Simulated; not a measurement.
# HfSiSe: a short molecular-dynamics run

A trajectory of HfSiSe, a distorted structure with 6 atoms that was not relaxed first: 40 steps of 1 fs under a Langevin thermostat at 100 K.

All numbers below are computed with an electronic-structure code (DFT PBEsol, plane waves, PAW, scalar-relativistic, no spin polarisation).

### Step 1. The structure to begin with

The cell holds 6 atoms (Hf2Se2Si2): a = 3.701 Å, b = 3.702 Å, c = 8.486 Å, α = 89.96°, β = 90.04°, γ = 89.97°.

As a file:

```
Hf Si Se
1.0
     3.70103    0.00089   -0.00123
     0.00089    3.70159    0.00116
    -0.00281    0.00266    8.48599
Hf Si Se
2 2 2
Direct
  0.99929 0.52782 0.22316
  0.52062 0.91144 0.76153
  0.99407 0.98076 0.97855
  0.51670 0.50060 0.95747
  0.92996 0.48349 0.61370
  0.43651 0.97998 0.35698
```

### Step 2. Dynamics

File input.yaml:

```yaml
crystal:
  lattice:
    - [3.701033, 0.000887, -0.001227]
    - [0.000887, 3.701585, 0.001159]
    - [-0.002813, 0.002656, 8.485989]
  atoms:
    - { symbol: Hf, position: [0.999288, 0.527815, 0.223159] }
    - { symbol: Hf, position: [0.520624, 0.911444, 0.761528] }
    - { symbol: Si, position: [0.994072, 0.980765, 0.97855] }
    - { symbol: Si, position: [0.516698, 0.500605, 0.957472] }
    - { symbol: Se, position: [0.929964, 0.483489, 0.613698] }
    - { symbol: Se, position: [0.436506, 0.979981, 0.356985] }
kpoints:
  mp_grid: { grid: [4, 4, 2] }
magnetization:
  spin_polarized: false
scf:
  occupations: { method: fermi_dirac, width: 0.1 }
hamiltonian:
  pseudopotentials: { kind: paw }
  xc: pbesol
basis:
  ecutwfc: 420
md:
  timestep: 1.0
  n_steps: 40
  ensemble: nvt_langevin
  temperature: 100.0
  initial_velocities: maxwell_boltzmann
  seed: 350766
```

Started as:

```sh
> dft run input.yaml --threads 2 --pin off --max-ram 2560MiB --backend cpu --events-out ev --progress --plain --runs-dir out
```

Standard output:

```text
Warning: md: disabling space-group detection — thermal motion breaks the input geometry's symmetry, so no spatial operation reduces the k-mesh or symmetrises the density; time reversal is kept, so that k and −k are solved as one point where they differ and the mesh holds both, and exact exchange and, on two spinor components, a DFT+U term hold to it where the run has them: on two components no moment then forms, and a state that bears one, which a typed moment (crystal.atoms[].spin; refused beside efield: under a hybrid functional) reaches, can lie lower, under hf by electronvolts; crystal.symmetry.detect: false (a key that needs symmetry detection or time reversal refuses this as the deck is read) with time_reversal: false beside it drops time reversal too
Warning: RAYON_NUM_THREADS=2 ignored (pool sized by the plan → 2); use --threads N
Engine: dft, aarch64-unknown-linux-gnu
Pseudopotentials: kind: paw
Pseudopotential: Hf, paw, valence charge 26, recommended cutoff 420 eV (normal), Hf.paw
Pseudopotential: Si, paw, valence charge 4, recommended cutoff 420 eV (normal), Si.paw
Pseudopotential: Se, paw, valence charge 16, recommended cutoff 420 eV (normal), Se.paw
Functional definition: PBEsol
  exchange = pbesol_x
  correlation = pbesol_c
Crystal: 6 atoms, lattice volume = 116.255 Å³
Basis set: ecut = 420 eV, 2269 PW (Γ), exchange–correlation on 50×50×120 points (8 copies of the dense FFT grid, shifted against one another)
Bands: 56, of which v1, the nominal top of the filled ones, is band 46 counted from 1 (45 counted from 0)
Symmetry: 1 space group operations
k-points: 20 of 32 (time reversal used)
Non-local potential: Hf, projectors of the file, l = 0: 3, l = 1: 2, l = 2: 2, l = 3: 3
Non-local potential: Si, projectors of the file, l = 0: 2, l = 1: 2, l = 2: 2
Non-local potential: Se, projectors of the file, l = 0: 2, l = 1: 2, l = 2: 3, l = 3: 1
PAW form: soft (Blöchl's): semilocal exchange-correlation on the pseudo side does not see the compensation charge
PAW frozen core: Hf, regenerated for the run's functional, and the local potential with it (the file was generated under x = pbe(κ = 0.804, μ = 0.2195149727645171), c = pbe(β = 0.06672455060314922))
PAW frozen core: Si, regenerated for the run's functional, and the local potential with it (the file was generated under x = pbe(κ = 0.804, μ = 0.2195149727645171), c = pbe(β = 0.06672455060314922))
PAW frozen core: Se, regenerated for the run's functional, and the local potential with it (the file was generated under x = pbe(κ = 0.804, μ = 0.2195149727645171), c = pbe(β = 0.06672455060314922))
PAW one-centre angular grid: Hf, 590 points (default); XC on 64 Gauss nodes
PAW one-centre angular grid: Si, 110 points (default); XC on 64 Gauss nodes
PAW one-centre angular grid: Se, 590 points (default); XC on 64 Gauss nodes
Initial density: superposition of atomic densities (neutral atoms: chi_scale 0, normalization atom), corrected by the library's trained network
Initial wavefunctions: pseudopotential atomic-orbital guess
Functional: x = pbesol(κ = 0.804, μ = 0.12345679012345678), c = pbesol(β = 0.046)
SCF iter   1: F=—  HF=-43291.461864 eV  |F-HF|=—  |Δ(HF+E_count)|=         —  Δρ=5.20e-3  dr2=7.04e-2  ethr=1.77e-3  ⟨swp⟩=5.9  Hψ=3920  notcnv=0  defer=1
preconditioner: auto → Kerker (q_TF=auto, 2.624 Å⁻¹)  [metal: Δε(μ)=0.160 eV  Ē_g=11.625 eV  σ=0.100 eV  W_gap=0.34  n_scr=38 (ndim 8)  ℏωp=25.8 eV  f_vac=0.000  D(μ)=0.89/eV (n_scr^D=2)]
SCF iter   2: F=—  HF=-43291.453453 eV  |F-HF|=—  |Δ(HF+E_count)|=   8.41e-3  Δρ=2.73e-3  dr2=1.87e-2  ethr=7.65e-5  ⟨swp⟩=1.1  Hψ=1302  notcnv=0  defer=2
SCF iter   3: F=—  HF=-43291.451555 eV  |F-HF|=—  |Δ(HF+E_count)|=   1.90e-3  Δρ=8.55e-4  dr2=2.08e-3  ethr=2.03e-5  ⟨swp⟩=2.5  Hψ=1813  notcnv=0  defer=2
SCF iter   4: F=—  HF=-43291.451106 eV  |F-HF|=—  |Δ(HF+E_count)|=   4.49e-4  Δρ=4.71e-4  dr2=4.46e-4  ethr=2.26e-6  ⟨swp⟩=2.0  Hψ=2016  notcnv=0  defer=2
SCF iter   5: F=—  HF=-43291.451032 eV  |F-HF|=—  |Δ(HF+E_count)|=   7.41e-5  Δρ=1.89e-4  dr2=1.19e-4  ethr=4.84e-7  ⟨swp⟩=2.0  Hψ=1601  notcnv=0  defer=2
SCF iter   6: F=—  HF=-43291.451001 eV  |F-HF|=—  |Δ(HF+E_count)|=   3.11e-5  Δρ=8.24e-5  dr2=2.36e-5  ethr=1.29e-7  ⟨swp⟩=2.0  Hψ=1610  notcnv=0  defer=2
SCF iter   7: F=—  HF=-43291.450986 eV  |F-HF|=—  |Δ(HF+E_count)|=   1.48e-5  Δρ=3.57e-5  dr2=3.52e-6  ethr=2.57e-8  ⟨swp⟩=2.0  Hψ=2008  notcnv=0  defer=2
SCF iter   8: F=—  HF=-43291.450987 eV  |F-HF|=—  |Δ(HF+E_count)|=   5.61e-7  Δρ=2.24e-5  dr2=1.34e-6  ethr=3.83e-9  ⟨swp⟩=2.0  Hψ=2016  notcnv=0  defer=2
SCF iter   9: F=—  HF=-43291.450986 eV  |F-HF|=—  |Δ(HF+E_count)|=   8.89e-7  Δρ=8.07e-6  dr2=2.19e-7  ethr=1.46e-9  ⟨swp⟩=2.0  Hψ=2017  notcnv=0  defer=2
SCF iter  10: F=—  HF=-43291.450986 eV  |F-HF|=—  |Δ(HF+E_count)|=   1.09e-8  Δρ=4.13e-6  dr2=5.09e-8  ethr=2.38e-10  ⟨swp⟩=2.0  Hψ=1979  notcnv=0  defer=2
SCF iter  11: F=-43291.450986 eV  HF=-43291.450986 eV  |F-HF|=4.49e-9  |Δ(HF+E_count)|=   7.03e-9  Δρ=1.17e-6  dr2=4.83e-9  ethr=6.52e-12  ⟨swp⟩=4.0  Hψ=4579  notcnv=0
SCF 1 converged in 11 iterations: F = -43291.450986 eV  dr2 = 4.83e-9
md step     0: t =     0.00 fs  T =    83.3 K  F+E_penalty+E_count = -43291.45098588 eV  E_kin = 0.064630 eV  (11 SCF iters)
[... 14 lines left out ...]
md step     1: t =     1.00 fs  T =    93.4 K  F+E_penalty+E_count = -43291.45896675 eV  E_kin = 0.072456 eV  (9 SCF iters)
[... 12 lines left out ...]
md step     2: t =     2.00 fs  T =   129.6 K  F+E_penalty+E_count = -43291.48350973 eV  E_kin = 0.100513 eV  (9 SCF iters)
[... 1 line left out ...]
md step     3: t =     3.00 fs  T =   182.2 K  F+E_penalty+E_count = -43291.52423404 eV  E_kin = 0.141338 eV  (9 SCF iters)
md step     4: t =     4.00 fs  T =   243.2 K  F+E_penalty+E_count = -43291.57865633 eV  E_kin = 0.188639 eV  (9 SCF iters)
md step     5: t =     5.00 fs  T =   354.4 K  F+E_penalty+E_count = -43291.64584640 eV  E_kin = 0.274894 eV  (4 SCF iters)
md step     6: t =     6.00 fs  T =   430.2 K  F+E_penalty+E_count = -43291.72263279 eV  E_kin = 0.333638 eV  (5 SCF iters)
md step     7: t =     7.00 fs  T =   539.4 K  F+E_penalty+E_count = -43291.80624530 eV  E_kin = 0.418350 eV  (4 SCF iters)
md step     8: t =     8.00 fs  T =   668.9 K  F+E_penalty+E_count = -43291.89540215 eV  E_kin = 0.518796 eV  (4 SCF iters)
md step     9: t =     9.00 fs  T =   745.3 K  F+E_penalty+E_count = -43291.98597007 eV  E_kin = 0.578048 eV  (5 SCF iters)
md step    10: t =    10.00 fs  T =   848.5 K  F+E_penalty+E_count = -43292.07524579 eV  E_kin = 0.658028 eV  (10 SCF iters)
md step    11: t =    11.00 fs  T =   939.5 K  F+E_penalty+E_count = -43292.16192807 eV  E_kin = 0.728626 eV  (5 SCF iters)
md step    12: t =    12.00 fs  T =  1015.2 K  F+E_penalty+E_count = -43292.24437422 eV  E_kin = 0.787326 eV  (5 SCF iters)
md step    13: t =    13.00 fs  T =  1116.7 K  F+E_penalty+E_count = -43292.32207034 eV  E_kin = 0.866042 eV  (5 SCF iters)
md step    14: t =    14.00 fs  T =  1172.2 K  F+E_penalty+E_count = -43292.39407671 eV  E_kin = 0.909104 eV  (4 SCF iters)
md step    15: t =    15.00 fs  T =  1235.0 K  F+E_penalty+E_count = -43292.45901752 eV  E_kin = 0.957843 eV  (5 SCF iters)
md step    16: t =    16.00 fs  T =  1238.2 K  F+E_penalty+E_count = -43292.51610904 eV  E_kin = 0.960273 eV  (4 SCF iters)
md step    17: t =    17.00 fs  T =  1300.3 K  F+E_penalty+E_count = -43292.56586104 eV  E_kin = 1.008423 eV  (5 SCF iters)
md step    18: t =    18.00 fs  T =  1321.5 K  F+E_penalty+E_count = -43292.60899737 eV  E_kin = 1.024894 eV  (4 SCF iters)
md step    19: t =    19.00 fs  T =  1322.9 K  F+E_penalty+E_count = -43292.64562737 eV  E_kin = 1.025988 eV  (6 SCF iters)
md step    20: t =    20.00 fs  T =  1349.3 K  F+E_penalty+E_count = -43292.67601644 eV  E_kin = 1.046446 eV  (10 SCF iters)
md step    21: t =    21.00 fs  T =  1386.6 K  F+E_penalty+E_count = -43292.70025228 eV  E_kin = 1.075363 eV  (5 SCF iters)
md step    22: t =    22.00 fs  T =  1360.5 K  F+E_penalty+E_count = -43292.71860113 eV  E_kin = 1.055120 eV  (4 SCF iters)
md step    23: t =    23.00 fs  T =  1329.2 K  F+E_penalty+E_count = -43292.73149428 eV  E_kin = 1.030840 eV  (4 SCF iters)
md step    24: t =    24.00 fs  T =  1291.7 K  F+E_penalty+E_count = -43292.73963912 eV  E_kin = 1.001791 eV  (4 SCF iters)
md step    25: t =    25.00 fs  T =  1255.4 K  F+E_penalty+E_count = -43292.74369583 eV  E_kin = 0.973623 eV  (4 SCF iters)
md step    26: t =    26.00 fs  T =  1241.5 K  F+E_penalty+E_count = -43292.74378360 eV  E_kin = 0.962871 eV  (4 SCF iters)
md step    27: t =    27.00 fs  T =  1223.2 K  F+E_penalty+E_count = -43292.74143615 eV  E_kin = 0.948704 eV  (4 SCF iters)
md step    28: t =    28.00 fs  T =  1189.7 K  F+E_penalty+E_count = -43292.73754156 eV  E_kin = 0.922711 eV  (4 SCF iters)
md step    29: t =    29.00 fs  T =  1175.0 K  F+E_penalty+E_count = -43292.73262548 eV  E_kin = 0.911296 eV  (4 SCF iters)
md step    30: t =    30.00 fs  T =  1154.6 K  F+E_penalty+E_count = -43292.72711998 eV  E_kin = 0.895452 eV  (8 SCF iters)
md step    31: t =    31.00 fs  T =  1136.3 K  F+E_penalty+E_count = -43292.72098504 eV  E_kin = 0.881248 eV  (5 SCF iters)
md step    32: t =    32.00 fs  T =  1126.6 K  F+E_penalty+E_count = -43292.71456584 eV  E_kin = 0.873778 eV  (5 SCF iters)
md step    33: t =    33.00 fs  T =  1086.6 K  F+E_penalty+E_count = -43292.70798803 eV  E_kin = 0.842755 eV  (5 SCF iters)
md step    34: t =    34.00 fs  T =  1002.4 K  F+E_penalty+E_count = -43292.70207889 eV  E_kin = 0.777428 eV  (4 SCF iters)
md step    35: t =    35.00 fs  T =   939.7 K  F+E_penalty+E_count = -43292.69682244 eV  E_kin = 0.728816 eV  (4 SCF iters)
md step    36: t =    36.00 fs  T =   918.2 K  F+E_penalty+E_count = -43292.69254883 eV  E_kin = 0.712082 eV  (4 SCF iters)
md step    37: t =    37.00 fs  T =   878.4 K  F+E_penalty+E_count = -43292.69032241 eV  E_kin = 0.681282 eV  (5 SCF iters)
md step    38: t =    38.00 fs  T =   851.7 K  F+E_penalty+E_count = -43292.68964601 eV  E_kin = 0.660560 eV  (3 SCF iters)
md step    39: t =    39.00 fs  T =   823.2 K  F+E_penalty+E_count = -43292.69061695 eV  E_kin = 0.638460 eV  (4 SCF iters)
[... 11 lines left out ...]
md step    40: t =    40.00 fs  T =   812.0 K  F+E_penalty+E_count = -43292.69429773 eV  E_kin = 0.629734 eV  (7 SCF iters)
SCF converged after 7 iterations
Free energy (F): -43292.694298 eV
Harris-Foulkes:  -43292.694298 eV  (|F-HF|=8.73e-11)
Internal energy: -43292.667985 eV  (E = F + TS)
E sigma→0 (E₀):  -43292.681141 eV
Entropy (-TS):   -0.026313 eV (-4.385 meV/atom)
Fermi energy:    14.024590 eV
--- Per-component energies (eV) ---
  E_band       = -786.417687
  E_kinetic    = 1164.184685
  E_local      = -17385.536013  (includes V_loc(G=0)·N_el)
  E_nonlocal   = -3611.761500
  E_hartree    = 8296.589662
  E_xc         = -912.518325
  E_vxc        = -823.533914  (∫ρ·V_xc dr)
  E_paw        = -18344.960237  (= ΣΔE_a)
  E_vpaw       = 3277.050152  (= ΣTr[D̂ρ^β])
  E_aug_tail   = -0.001161  (compensation charges beyond the density's cutoff)
  E_ewald      = -12503.247300
  E_core_change = 4.582205  (= ΣΔE_core)
  E_smearing   = -0.026313  (= −TS)
  E_closure    = -0.000000  (closes the sum)
  Σ components = -43292.694298   (vs F -43292.694298, Δ=0.00e0)
--- Forces (eV/Å), atoms counted from 1 ---
  atom   1  Hf    -0.12300787    -1.11200666     2.86867587
  atom   2  Hf    -0.50770696     0.85340743     0.09139163
  atom   3  Si    -0.52561470    -0.28694549    -0.79495369
  atom   4  Si    -0.28030324     0.81561630    -2.60824407
  atom   5  Se     0.69826787    -0.45320867     0.35628682
  atom   6  Se     0.73835961     0.18313721     0.08684183
  max |Σ_I F_I| component: 5.28e-6 eV/Å
--- MD trajectory: 40 steps, t = 0.0 → 40.0 fs ---
  final state: T = 812.0 K   F+E_penalty+E_count = -43292.69429773 eV   E_kin = 0.629734 eV
```

Run time: 5.3 min. Hardware: 2 threads of Arm Neoverse N1, shared host; peak memory 0.48 GiB.

### Step 3. Frames and traces

One step in 2; energies are changes from step 0; msd is the mean square displacement from the start, the centre of mass held:

```
time (fs)  T (K)  potential energy change (meV/atom)  msd Si (Å²)  msd Hf (Å²)  msd Se (Å²)
      0.0     83                                 0.0        0.000        0.000        0.000
      2.0    130                                -5.4        0.000        0.000        0.000
      4.0    243                               -21.3        0.000        0.000        0.000
      6.0    430                               -45.3        0.001        0.000        0.000
      8.0    669                               -74.1        0.003        0.000        0.000
     10.0    848                              -104.0        0.007        0.000        0.000
     12.0   1015                              -132.2        0.012        0.000        0.000
     14.0   1172                              -157.2        0.020        0.001        0.000
     16.0   1238                              -177.5        0.029        0.001        0.000
     18.0   1321                              -193.0        0.041        0.002        0.000
     20.0   1349                              -204.2        0.054        0.002        0.001
     22.0   1360                              -211.3        0.070        0.003        0.001
     24.0   1292                              -214.8        0.086        0.004        0.001
     26.0   1242                              -215.5        0.103        0.005        0.002
     28.0   1190                              -214.4        0.120        0.006        0.002
     30.0   1155                              -212.7        0.136        0.007        0.003
     32.0   1127                              -210.6        0.152        0.009        0.004
     34.0   1002                              -208.5        0.168        0.011        0.004
     36.0    918                              -206.9        0.181        0.013        0.005
     38.0    852                              -206.4        0.193        0.015        0.006
     40.0    812                              -207.2        0.202        0.017        0.008
```

time (fs), T (K) and a bar:
```
      0.0         83 
      2.0        130 #
      3.0        182 ##
      5.0        354 ######
      7.0        539 ##########
      9.0        745 ###############
     10.0        848 ##################
     12.0       1015 #####################
     14.0       1172 #########################
     16.0       1238 ###########################
     17.0       1300 ############################
     19.0       1323 #############################
     21.0       1387 ##############################
     23.0       1329 #############################
     24.0       1292 ############################
     26.0       1242 ###########################
     28.0       1190 #########################
     30.0       1155 #########################
     31.0       1136 ########################
     33.0       1087 #######################
     35.0        940 ####################
     37.0        878 ##################
     38.0        852 ##################
     40.0        812 #################
```

### Step 4. Frames from the trajectory

Positions (Å) and forces (eV/Å):

```xyz
6
Lattice="3.701 0.001 -0.001 0.001 3.702 0.001 -0.003 0.003 8.486" Properties=species:S:1:pos:R:3:forces:R:3 pbc="T T T" time_fs=5.0 T=354 dE=-0.1949
Hf    3.698    1.955    1.889   -0.733   -1.363    0.976
Hf    1.922    3.378    6.459   -1.647    4.223   -5.720
Si    3.697    3.623    8.316    0.302    0.304    0.789
Si    1.921    1.847    8.151   -0.245   -2.741    4.581
Se    3.437    1.794    5.207    1.390   -1.042    0.011
Se    1.613    3.631    3.034    0.932    0.619   -0.636
6
Lattice="3.701 0.001 -0.001 0.001 3.702 0.001 -0.003 0.003 8.486" Properties=species:S:1:pos:R:3:forces:R:3 pbc="T T T" time_fs=10.0 T=848 dE=-0.6243
Hf    3.699    1.954    1.885   -0.670   -1.422    1.277
Hf    1.917    3.385    6.446   -1.490    3.329   -4.367
Si    3.716    3.614    8.336    0.154    0.373    0.451
Si    1.927    1.816    8.216   -0.276   -1.827    3.148
Se    3.440    1.794    5.205    1.356   -1.045    0.092
Se    1.610    3.638    3.037    0.926    0.592   -0.601
6
Lattice="3.701 0.001 -0.001 0.001 3.702 0.001 -0.003 0.003 8.486" Properties=species:S:1:pos:R:3:forces:R:3 pbc="T T T" time_fs=15.0 T=1235 dE=-1.0080
Hf    3.695    1.951    1.884   -0.572   -1.504    1.680
Hf    1.909    3.395    6.428   -1.303    2.475   -2.967
Si    3.737    3.607    8.361    0.026    0.442    0.079
Si    1.931    1.769    8.301   -0.349   -0.940    1.525
Se    3.446    1.793    5.203    1.282   -1.038    0.201
Se    1.609    3.646    3.037    0.916    0.564   -0.518
6
Lattice="3.701 0.001 -0.001 0.001 3.702 0.001 -0.003 0.003 8.486" Properties=species:S:1:pos:R:3:forces:R:3 pbc="T T T" time_fs=20.0 T=1349 dE=-1.2250
Hf    3.691    1.948    1.884   -0.462   -1.566    2.143
Hf    1.899    3.408    6.407   -1.123    1.863   -1.868
Si    3.756    3.605    8.383   -0.070    0.471   -0.238
Si    1.932    1.718    8.394   -0.441   -0.315    0.050
Se    3.455    1.789    5.204    1.184   -0.981    0.310
Se    1.610    3.655    3.035    0.912    0.528   -0.396
6
Lattice="3.701 0.001 -0.001 0.001 3.702 0.001 -0.003 0.003 8.486" Properties=species:S:1:pos:R:3:forces:R:3 pbc="T T T" time_fs=25.0 T=1255 dE=-1.2927
Hf    3.685    1.943    1.887   -0.337   -1.541    2.567
Hf    1.888    3.421    6.384   -0.940    1.464   -1.093
Si    3.771    3.607    8.403   -0.161    0.392   -0.466
Si    1.925    1.667    8.482   -0.520    0.092   -1.150
Se    3.469    1.781    5.205    1.057   -0.876    0.392
Se    1.613    3.664    3.033    0.901    0.468   -0.251
6
Lattice="3.701 0.001 -0.001 0.001 3.702 0.001 -0.003 0.003 8.486" Properties=species:S:1:pos:R:3:forces:R:3 pbc="T T T" time_fs=30.0 T=1155 dE=-1.2761
Hf    3.677    1.938    1.894   -0.216   -1.437    2.870
Hf    1.875    3.435    6.359   -0.770    1.209   -0.559
Si    3.783    3.615    8.420   -0.256    0.219   -0.647
Si    1.913    1.621    8.552   -0.549    0.368   -1.980
Se    3.485    1.773    5.209    0.921   -0.747    0.426
Se    1.617    3.673    3.033    0.869    0.388   -0.111
6
Lattice="3.701 0.001 -0.001 0.001 3.702 0.001 -0.003 0.003 8.486" Properties=species:S:1:pos:R:3:forces:R:3 pbc="T T T" time_fs=35.0 T=940 dE=-1.2458
Hf    3.670    1.931    1.902   -0.143   -1.278    2.970
Hf    1.862    3.451    6.334   -0.623    1.018   -0.181
Si    3.795    3.626    8.433   -0.381   -0.027   -0.746
Si    1.894    1.578    8.602   -0.461    0.598   -2.456
Se    3.499    1.762    5.214    0.801   -0.602    0.409
Se    1.626    3.681    3.034    0.807    0.290    0.004
6
Lattice="3.701 0.001 -0.001 0.001 3.702 0.001 -0.003 0.003 8.486" Properties=species:S:1:pos:R:3:forces:R:3 pbc="T T T" time_fs=40.0 T=812 dE=-1.2433
Hf    3.663    1.922    1.911   -0.123   -1.112    2.869
Hf    1.849    3.467    6.310   -0.508    0.853    0.091
Si    3.803    3.636    8.441   -0.526   -0.287   -0.795
Si    1.875    1.541    8.627   -0.280    0.816   -2.608
Se    3.512    1.751    5.220    0.698   -0.453    0.356
Se    1.637    3.690    3.035    0.738    0.183    0.087
```

### Step 5. Outcome

| quantity | value |
| --- | --- |
| length | 40 steps of 1 fs |
| temperature, first and last step | 83 and 812 K |
| temperature, second half | mean 1121 K, from 812 to 1387 K |
| potential energy, second half | -210 meV/atom from the start |
| mean square displacement, second half | Si 0.133, Hf 0.008, Se 0.003 Å² |

**Reading.** Against a set 100 K the second half averages 1121 K, going from 1349 to 812 K over that half; the potential energy of that half lies 210 meV/atom under the start, so the atoms have moved to lower-lying arrangements, and the energy set free heats the cell. The farthest move is 0.60 Å, against a mean nearest distance of 2.5 Å at the start: no atom has changed site so far. A run of 40 fs with 6 atoms shows the motion but fixes no equilibrium value.
